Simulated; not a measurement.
Level of theory: DFT PBE, scalar-relativistic, plane waves, PAW. All cells share a 420 eV cutoff and Γ-centred k meshes spaced about 0.3 Å⁻¹ or finer (0.25 for metals, 2π included). No spin polarisation.

Temperature and zero-point effects are left out.

Two forms of LaZr2O2 were relaxed alike.

A. Space group R-3m (No. 166), trigonal, a = 3.374 Å, c = 25.009 Å. La is surrounded by 6 O at 2.58 Å, 6 La at 3.37 Å and 6 Zr at 3.49 Å; Zr has 3 O at 2.29 Å, 9 Zr at 3.20–3.37 Å and 3 La at 3.49 Å; around O lie 3 Zr at 2.29 Å and 3 La at 2.58 Å.

B. Space group Immm (No. 71), orthorhombic, a = 3.514 Å, b = 4.426 Å, c = 11.063 Å. La is surrounded by 4 O at 2.58 Å, 10 Zr at 3.42–3.53 Å and 2 La at 3.51 Å; around Zr lie 4 O at 2.23–2.33 Å, 4 Zr at 3.11 Å, 5 La at 3.42–3.53 Å and 2 Zr at 3.51 Å; O is surrounded by 4 Zr at 2.23–2.33 Å and 2 La at 2.58 Å.

Question: Which form is favoured at zero pressure, and by what margin per atom?

Answer: A is lower, by 113 meV/atom. A has space group R-3m (No. 166), 16.4 Å³/atom and no gap on its mesh; B has space group Immm (No. 71), 17.2 Å³/atom and no gap. Counting O atoms around La and Zr (those within 1.25 times the shortest such distance or 1.15 times the sum of covalent radii), A has La 6, Zr 3 and B has La 4, Zr 4. The denser one is the lower, and pressure would at first widen the difference. Both come from trial cells of a structure search.

In R-3m, Immm an odd number of electrons in the primitive cell allows no gap without spin; a larger cell or a magnetic state could open one. Trial moments fell under 0.15 μB along the way in R-3m and Immm; another start might hold them. With atoms moved at random, A came back. B had no clear such test and can be a saddle point.

Wall time of the runs, where recorded: PBE single point (2 runs, 5 atoms), 8.6 to 13 s each on one thread; PBE cell relaxation (2 runs, 5 atoms), 83 to 98 s each on one thread; PBE phonon run, 6.7 min on 3 threads. They ran on Intel Xeon 6975P-C (Granite Rapids). Launch command of the longest: `dft run input.yaml --threads 3 --pin off --max-ram 7680MiB --backend cpu --events-out ev --progress --plain --runs-dir out`. The times give a sense of scale, and aren't a controlled comparison. The hosts were shared, so the times are rough. The program was a development build.
